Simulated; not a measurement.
Theory: DFT PBE, scalar-relativistic, plane waves, PAW. All cells share a 420 eV cutoff and Γ-centred k meshes spaced at most about 0.3 Å⁻¹ (about 0.25 or finer for metals, 2π included). Spin is collinear in cells that carry moments; the others ran without spin or lost their moments.

Each guess is relaxed in cell and atoms at zero pressure, on a coarse mesh first where it starts far from rest and then on a converged one. The steps can't lower the symmetry of the start, but it can rise. Energies are static (0 K, no zero-point motion).

Two unrelaxed guesses for CsWS3:

A.

```xyz
5
Lattice="4.9830 0.0000 0.0000 0.0000 4.9830 0.0000 0.0000 0.0000 4.9830" Properties=species:S:1:pos:R:3 pbc="T T T"
Cs    2.4915    2.4915    2.4915
W     0.0000    0.0000    0.0000
S     2.4915    0.0000    0.0000
S     0.0000    2.4915    0.0000
S     0.0000    0.0000    2.4915
```

B.

```xyz
10
Lattice="7.5884 0.0000 0.0000 -3.7942 6.5717 0.0000 0.0000 0.0000 6.3742" Properties=species:S:1:pos:R:3 pbc="T T T"
Cs    0.0000    4.3812    4.7807
Cs    3.7942    2.1905    1.5936
W     0.0000    0.0000    0.0000
W     0.0000    0.0000    3.1871
S     3.7941    4.3812    4.7807
S     1.8970    1.0953    4.7807
S     5.6912    1.0953    4.7807
S     0.0000    2.1905    1.5936
S     1.8971    5.4764    1.5936
S    -1.8971    5.4764    1.5936
```

Task: Where do they end, and which end is lower?

Result: B ends lower, by 230 meV/atom. A: Pm-3m at 24.7 Å³/atom → Pm-3m (cubic perovskite type) at 22.6 Å³/atom; B: P6_3/mmc at 31.8 Å³/atom → P6_3/mmc (hexagonal perovskite (2H) type) at 28.3 Å³/atom. Counting S atoms around Cs and W (those within 1.25 times the shortest such distance or 1.15 times the sum of covalent radii, 1.27 where that leaves under three), the end of A and the end of B both have Cs 12, W 6. End of A. Conventional cell: a = 4.834 Å. Cs has 12 S at 3.42 Å and 8 W at 4.19 Å; around W lie 6 S at 2.42 Å and 8 Cs at 4.19 Å; S has 2 W at 2.42 Å, 4 Cs at 3.42 Å and 8 S at 3.42 Å. End of B. Conventional cell: a = 7.487 Å, c = 5.837 Å. Cs has 12 S at 3.75–3.77 Å; S has 2 W at 2.42 Å, 6 S at 3.35–3.50 Å and 4 Cs at 3.75–3.77 Å; W is surrounded by 6 S at 2.42 Å and 2 W at 2.92 Å.

Ends held by symmetry can be saddle points. These runs have no spin–orbit coupling, which can matter for W. In Pm-3m an odd number of electrons in the primitive cell allows no gap without spin; a larger cell or a magnetic state could open one. A magnetic state wasn't ruled out in cells without spin, among them Pm-3m. The magnetic state reached may not be the lowest. Some candidate types were left out of the draw beforehand, so a known form may be missing.
